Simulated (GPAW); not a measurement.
**CuO: single point with PBE**

CuO:

```
CELL_PARAMETERS angstrom
0.00000 2.32725 2.32725
2.32725 0.00000 2.32725
2.32725 2.32725 0.00000
ATOMIC_POSITIONS crystal
Cu 0.00319 0.99960 0.00189
O 0.24052 0.23968 0.27071
```

The cell comes from a database or a generator and needn't be the stable form of this composition.

The cell isn't the ideal one: atoms moved at random, drawn with an rms of 0.05 Å.

```json
{
 "Program": "GPAW 26.7.0",
 "Task": "single point",
 "Functional": "PBE",
 "Potentials or basis": "GPAW PAW data sets (gpaw-data 1.2.1)",
 "Cutoff": "800 eV",
 "Basis": "pw",
 "k mesh": "10 × 10 × 10",
 "Occupations": "fermi-dirac, width 0.05 eV",
 "Spin": "no spin polarisation",
 "Maxiter": "150"
}
```

```yaml
Pressure: -8.3 GPa
Largest_force: 0.192 eV/Å
Band_gap_on_the_k_mesh: none (metal or under the smearing width)
```

Forces on the atoms (eV/Å):
```
Cu   0.081  0.070 -0.159
O   -0.081 -0.070  0.159
```

Stress tensor (GPa, compression positive):
```
-8.26  0.84 -0.43
 0.84 -8.25 -0.47
-0.43 -0.47 -8.29
```

Levels at points of the mesh, in eV from the Fermi level:
```
           k point  band 7  band 8  band 9  band 10  band 11  band 12
(0.00, 0.00, 0.00)    0.65    0.67    0.75     0.97    13.82    13.83
(0.00, 0.00, 0.50)   -1.73   -0.16   -0.10     5.84     7.71    13.45
(0.00, 0.50, 0.00)   -1.61    0.02    0.10     5.81     7.58    13.28
(0.00, 0.50, 0.50)   -1.27   -1.06   -0.98     5.77     9.20    11.34
(0.50, 0.00, 0.00)   -1.60    0.04    0.11     5.80     7.57    13.29
(0.50, 0.00, 0.50)   -1.27   -1.05   -0.99     5.77     9.19    11.34
(0.50, 0.50, 0.00)   -1.27   -1.11   -0.93     5.78     9.20    11.35
(0.50, 0.50, 0.50)   -1.66   -0.08    0.02     5.82     7.64    13.30
```

It took 5.1 min on 1 thread of Arm Neoverse V1, on a shared host, peak memory 0.49 GiB.

Caveat: with this Cu data set, volumes or pressures lay over 1.5 % or 2 GPa off other programs in two to four cells of ten; an odd number of electrons without spin polarisation forces a metal; a magnetic or distorted state may lie lower; the run has no spin polarisation; semilocal functionals often make such compounds metallic where correlation or magnetic order opens a gap, which also shifts bond lengths.
